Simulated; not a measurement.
# LaSi: the cost of one run

Method: DFT PBE, scalar-relativistic, plane waves, PAW.

1 further run of the same task is left out (it didn't finish).

### Step 1. Starting point

Symmetry: Pm-3m, No. 221, cubic system. Conventional cell: a = 3.422 Å, b = 3.422 Å, c = 3.422 Å, α = 90.00°, β = 90.00°, γ = 90.00°. Around La (site symmetry m-3m) lie 8 Si at 2.96 Å. Si (site symmetry m-3m) has 8 La at 2.96 Å as nearest neighbours.

Structure file:

```
CELL_PARAMETERS angstrom
3.42236 0.00000 0.00000
0.00000 3.42236 0.00000
0.00000 0.00000 3.42236
ATOMIC_POSITIONS crystal
La 0.00000 0.00000 0.00000
Si 0.50000 0.50000 0.50000
```

Recipe of the guess: species swapped into a database cell of SiRu (Pm-3m, No. 221), with La on the Ru sites. Lengths come from tabulated atomic sizes and are only a guess.

### Step 2. A first look at the guess

The input, input.yaml:

```yaml
crystal:
  lattice:
    - [3.42235667, 0.0, 0.0]
    - [0.0, 3.42235667, 0.0]
    - [0.0, 0.0, 3.42235667]
  atoms:
    - { symbol: La, position: [0.0, 0.0, 0.0] }
    - { symbol: Si, position: [0.5, 0.5, 0.5] }
basis:
  ecutwfc: 420
kpoints:
  mp_grid: { grid: [6, 6, 6] }
hamiltonian:
  xc: pbe
scf:
  occupations: { method: gaussian, width: 0.1 }
  lower_state_search: "off"
output:
  forces: true
  stress: true
  eigenvalues: true
```

Command:

```sh
dft run input.yaml --threads 1 --pin off --max-ram 2048MiB --backend cpu --events-out ev --progress --plain --runs-dir out
```

**Question.** How long does this run take on 1 thread of Arm Neoverse N1, shared host, and how much memory does it need?

About 1.4 s, with a peak of 0.28 GiB.
